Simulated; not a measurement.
All numbers below come from DFT PBE, scalar-relativistic, plane waves, PAW. All cells share a 420 eV cutoff and Γ-centred k meshes spaced at most about 0.3 Å⁻¹ (about 0.25 or finer for metals, 2π included). Spin is collinear in cells that carry moments; the others ran without spin or lost their moments.

Each guess is relaxed in cell and atoms at zero pressure, on a coarse mesh first where it starts far from rest and then on a converged one. The steps can't lower the symmetry of the start, but it can rise. Energies are static (0 K, no zero-point motion).

Two unrelaxed guesses for MgBe2SO2:

A.

```yaml
crystal:
  lattice:
    - [3.30702, 0.00000, 0.00000]
    - [0.00000, 3.30702, 0.00000]
    - [0.00000, 0.00000, 5.65427]
  atoms:
    - { symbol: Mg, position: [0.00000, 0.00000, 0.17470] }
    - { symbol: Be, position: [0.50000, 0.00000, 0.99405] }
    - { symbol: Be, position: [0.00000, 0.50000, 0.99405] }
    - { symbol: S, position: [0.50000, 0.50000, 0.83264] }
    - { symbol: O, position: [0.00000, 0.00000, 0.63213] }
    - { symbol: O, position: [0.50000, 0.50000, 0.37103] }
```

B.

```yaml
crystal:
  lattice:
    - [3.80438, 0.00000, 0.00000]
    - [0.00000, 3.80438, 0.00000]
    - [0.00000, 0.00000, 5.36968]
  atoms:
    - { symbol: Mg, position: [0.00000, 0.00000, 0.00000] }
    - { symbol: Be, position: [0.50000, 0.50000, 0.00000] }
    - { symbol: Be, position: [0.00000, 0.00000, 0.50000] }
    - { symbol: S, position: [0.50000, 0.50000, 0.50000] }
    - { symbol: O, position: [0.50000, 0.00000, 0.75815] }
    - { symbol: O, position: [0.00000, 0.50000, 0.24185] }
```

Problem. Where do they end, and which end is lower?

Solution. B ends lower, by 0.75 eV/atom. A: P4mm at 10.3 Å³/atom → P4mm at 12.2 Å³/atom; B: P-4m2 at 13.0 Å³/atom → P-4m2 at 18.2 Å³/atom. Counting O or S atoms around Be and Mg (for each partner element, those within 1.25 times its shortest distance or 1.15 times the sum of covalent radii, where it is the nearest in units of that sum or under 1.3; a plus sign parts groups by distance over the sum of covalent radii), the end of A has Mg 1+4, Be 2 and the end of B has Mg 4, Be 4. End of A. Conventional cell: a = 3.110 Å, c = 7.582 Å. Around Mg lie 1 O at 1.88 Å and 4 O at 2.34 Å; Be is surrounded by 2 S at 2.03 Å, 4 Be at 2.20 Å and 2 O at 2.24 Å; S has 4 Be at 2.03 Å; around O on its first site lie 4 Be at 2.24 Å and 4 Mg at 2.34 Å; 1 more site not described. End of B. Conventional cell: a = 3.347 Å, c = 9.750 Å. Mg is surrounded by 4 O at 1.82 Å and 4 Be at 2.37 Å; around Be on its first site lie 4 O at 1.82 Å and 4 Mg at 2.37 Å; around S lie 4 Be at 2.37 Å; O has 2 Be at 1.82 Å and 2 Mg at 1.82 Å; 1 more site not described.

Ends held by symmetry can be saddle points. Neither end is the lowest form computed: that has space group P1 (No. 1) and lies 0.73 eV/atom below the better end. Weakly bound directions are ill-defined at this level, which has no dispersion term (P-4m2, P4mm), and this can change margins and order among such cells. The magnetic state reached may not be the lowest. Some structure types and database cells were kept out of the candidates from the start, so a known form may be missing.
